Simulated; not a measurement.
Input

```yaml
crystal:
  lattice:
    - [-2.2867621618, 2.2867621618, 2.2867621618]
    - [2.2867621618, -2.2867621618, 2.2867621618]
    - [2.2867621618, 2.2867621618, -2.2867621618]
  atoms:
    - { symbol: Sr, position: [0.0, 0.0, 0.0] }
hamiltonian:
  xc: lda
  pseudopotentials:
    kind: paw
    paw:
      Sr: "pseudopotentials/Sr.paw"
basis:
  ecutwfc: 420
  fft_grid_basis: typed
kpoints:
  mp_grid: { grid: [16, 16, 16], shift: [0, 0, 0] }
magnetization:
  spin_polarized: false
scf:
  occupations: { method: fermi_dirac, width: 0.1 }
```

Output

```
Warning: the record states the generating functional pbe (its physics header spells it `PBE`), which answers neither for hamiltonian.xc's functional nor for the lda family's — results may be inconsistent (PPs are generated against a specific XC)
Engine: dft, x86_64-unknown-linux-gnu
Pseudopotentials: kind: paw
Pseudopotential: Sr, paw, valence charge 10, recommended cutoff 420 eV (normal) 
Functional definition: SPW92
  exchange = slater_x
  correlation = pw_c
Crystal: 1 atoms, lattice volume = 47.832 Å³
Basis set: ecut = 420 eV, 959 PW (Γ)
Bands: 9, of which v1, the nominal top of the filled ones, is band 5 counted from 1 (4 counted from 0)
Symmetry: 48 space group operations
Space group: Im-3m (ITA 229), of the structure as read, at distance tolerance 3.6e-5 Å
k-points: 145 of 4096
Non-local potential: Sr, projectors of the file, l = 0: 3, l = 1: 2, l = 2: 2
PAW form: soft (Blöchl's): semilocal exchange-correlation on the pseudo side does not see the compensation charge
PAW frozen core: Sr, regenerated for the run's functional, and the local potential with it (the file was generated under x = pbe(κ = 0.804, μ = 0.2195149727645171), c = pbe(β = 0.06672455060314922))
PAW one-centre angular grid: Sr, 110 points (default); XC on 64 Gauss nodes
Initial density: superposition of atomic densities (neutral atoms: chi_scale 0, normalization atom), corrected by the library's trained network
Initial wavefunctions: pseudopotential atomic-orbital guess
Functional: x = slater, c = lda
SCF iter   1: F=—  HF=-3444.335061 eV  |F-HF|=—  |Δ(HF+E_count)|=         —  Δρ=3.43e-3  dr2=1.72e-3  ethr=1.77e-3  ⟨swp⟩=6.3  Hψ=11318  notcnv=0
SCF iter   2: F=—  HF=-3444.335226 eV  |F-HF|=—  |Δ(HF+E_count)|=   1.65e-4  Δρ=1.76e-3  dr2=5.23e-4  ethr=1.72e-5  ⟨swp⟩=2.2  Hψ=3009  notcnv=0
SCF iter   3: F=—  HF=-3444.335335 eV  |F-HF|=—  |Δ(HF+E_count)|=   1.09e-4  Δρ=2.10e-4  dr2=1.72e-5  ethr=5.23e-6  ⟨swp⟩=2.0  Hψ=1819  notcnv=0
SCF iter   4: F=—  HF=-3444.335343 eV  |F-HF|=—  |Δ(HF+E_count)|=   8.06e-6  Δρ=6.06e-5  dr2=1.27e-6  ethr=1.72e-7  ⟨swp⟩=2.6  Hψ=2025  notcnv=0
SCF iter   5: F=—  HF=-3444.335343 eV  |F-HF|=—  |Δ(HF+E_count)|=   1.94e-7  Δρ=3.03e-5  dr2=4.07e-7  ethr=1.27e-8  ⟨swp⟩=1.1  Hψ=1383  notcnv=0
SCF iter   6: F=-3444.335342 eV  HF=-3444.335342 eV  |F-HF|=2.09e-9  |Δ(HF+E_count)|=   1.56e-7  Δρ=3.63e-6  dr2=7.12e-9  ethr=1.00e-9  ⟨swp⟩=1.0  Hψ=3915  notcnv=0
SCF 1 converged in 6 iterations: F = -3444.335342 eV  dr2 = 7.12e-9
SCF converged after 6 iterations
Free energy (F): -3444.335342 eV
Harris-Foulkes:  -3444.335342 eV  (|F-HF|=2.09e-9)
Internal energy: -3444.299771 eV  (E = F + TS)
E sigma→0 (E₀):  -3444.317557 eV
Entropy (-TS):   -0.035572 eV (-35.572 meV/atom)
Fermi energy:    5.827642 eV
--- Per-component energies (eV) ---
  E_band       = -125.894846
  E_kinetic    = 242.742860
  E_local      = -736.274965  (includes V_loc(G=0)·N_el)
  E_nonlocal   = 207.049666
  E_hartree    = 181.707802
  E_xc         = -169.729897
  E_vxc        = -159.391875  (∫ρ·V_xc dr)
  E_paw        = -2597.186858  (= ΣΔE_a)
  E_vpaw       = -43.434586  (= ΣTr[D̂ρ^β])
  E_aug_tail   = -0.000002  (compensation charges beyond the density's cutoff)
  E_ewald      = -572.902512
  E_core_change = 0.294135  (= ΣΔE_core)
  E_smearing   = -0.035572  (= −TS)
  E_closure    = 0.000000  (closes the sum)
  Σ components = -3444.335342   (vs F -3444.335342, Δ=0.00e0)
```

Time and hardware: the run behind this took 0.64 s (wall time) on 2 threads (processor not recorded). The program was a development build.
